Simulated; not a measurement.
Computed with an electronic-structure code, DFT PBE, scalar-relativistic, plane waves, PAW. All cells share a 420 eV cutoff and Γ-centred k meshes spaced at most about 0.3 Å⁻¹ (about 0.25 or finer for metals, 2π included). No spin polarisation in the final relaxations.

All energies are static (0 K, no zero-point motion).

Two forms of GaB2Sb3 were relaxed alike.

1.

```cif
data_structure
_symmetry_space_group_name_H-M 'I-4m2'
_symmetry_Int_Tables_number 119
_cell_length_a 3.9179
_cell_length_b 3.9179
_cell_length_c 17.0293
_cell_angle_alpha 90.000
_cell_angle_beta 90.000
_cell_angle_gamma 90.000
_cell_volume 261.39
loop_
_atom_site_label
_atom_site_type_symbol
_atom_site_symmetry_multiplicity
_atom_site_Wyckoff_symbol
_atom_site_fract_x
_atom_site_fract_y
_atom_site_fract_z
_atom_site_occupancy
Ga1 Ga 2 a 0.00000 0.00000 0.00000 1
B1 B 4 e 0.50000 0.50000 0.17500 1
Sb1 Sb 2 c 0.00000 0.50000 0.25000 1
Sb2 Sb 4 f 0.50000 0.00000 0.40019 1
```

2.

```cif
data_structure
_symmetry_space_group_name_H-M 'P6_3mc'
_symmetry_Int_Tables_number 186
_cell_length_a 3.9025
_cell_length_b 3.9025
_cell_length_c 19.7778
_cell_angle_alpha 90.000
_cell_angle_beta 90.000
_cell_angle_gamma 120.000
_cell_volume 260.85
loop_
_atom_site_label
_atom_site_type_symbol
_atom_site_symmetry_multiplicity
_atom_site_Wyckoff_symbol
_atom_site_fract_x
_atom_site_fract_y
_atom_site_fract_z
_atom_site_occupancy
Ga1 Ga 2 b 0.66667 0.33333 0.50321 1
B1 B 2 b 0.66667 0.33333 0.17380 1
B2 B 2 b 0.66667 0.33333 0.82678 1
Sb1 Sb 2 b 0.66667 0.33333 0.29058 1
Sb2 Sb 2 b 0.66667 0.33333 0.63750 1
Sb3 Sb 2 b 0.66667 0.33333 0.94304 1
```

Problem. Which is lower in energy, and by how much?

Solution. Cell 1 is lower, by 36 meV/atom. Cell 1 has Ga and B ordered on zinc blende sites, space group I-4m2 (No. 119), 21.8 Å³/atom and a gap of 0.19 eV on its mesh; cell 2 has Ga and B ordered on wurtzite sites, space group P6_3mc (No. 186), 21.7 Å³/atom and no gap. Counting Sb atoms around B and Ga (those within 1.25 times the shortest such distance or 1.15 times the sum of covalent radii), cell 1 and cell 2 both have Ga 4, B 4. Even the lower one lies +0.32 eV/atom against the reference forms of the elements (uncorrected), so neither is stable at this level. Both come from invented guesses.

These runs have no spin–orbit coupling, which can matter for Sb. Kohn–Sham gaps at this level usually fall short of measured ones. The missing spin–orbit coupling can work the other way here. Cells relaxed within their symmetry can be saddle points.

The zinc blende-based cell is favoured by 36 meV/atom, although both cells keep fourfold Ga and B and have almost the same volume per atom. Neither coordination number nor packing density therefore explains the preference. The difference must lie in stacking, cation order and the strain they impose. Boron is much smaller than gallium, so a shared lattice stretches the B–Sb bonds and squeezes the Ga–Sb framework. In the tetragonal cell, symmetry keeps the four Ga–Sb bonds equal, whereas the wurtzite-based cell splits them into one axial and three basal bonds, which probably accommodates the mismatch less well.

The positive energy relative to the elements fits this mismatch, together with the strong covalent network that boron gives up to form comparatively weak bonds to antimony. The gap closing in the hexagonal cell can't be assigned to wurtzite stacking alone, since the cation layering changes too. Separating the two effects would require comparable cation orderings on both lattices.

Run times: of two of the runs behind this (PBE cell relaxation; inputs of 6 to 12 atoms), the shorter needed 1.9 min of wall time and the longer 2.3 min, on one thread of AMD EPYC 9R45 (Zen 5). Launch command: `dft run input.yaml --threads 1 --pin off --max-ram 2560MiB --backend cpu --events-out ev --progress --plain --runs-dir out`. The hosts were shared, and the program was a development build.
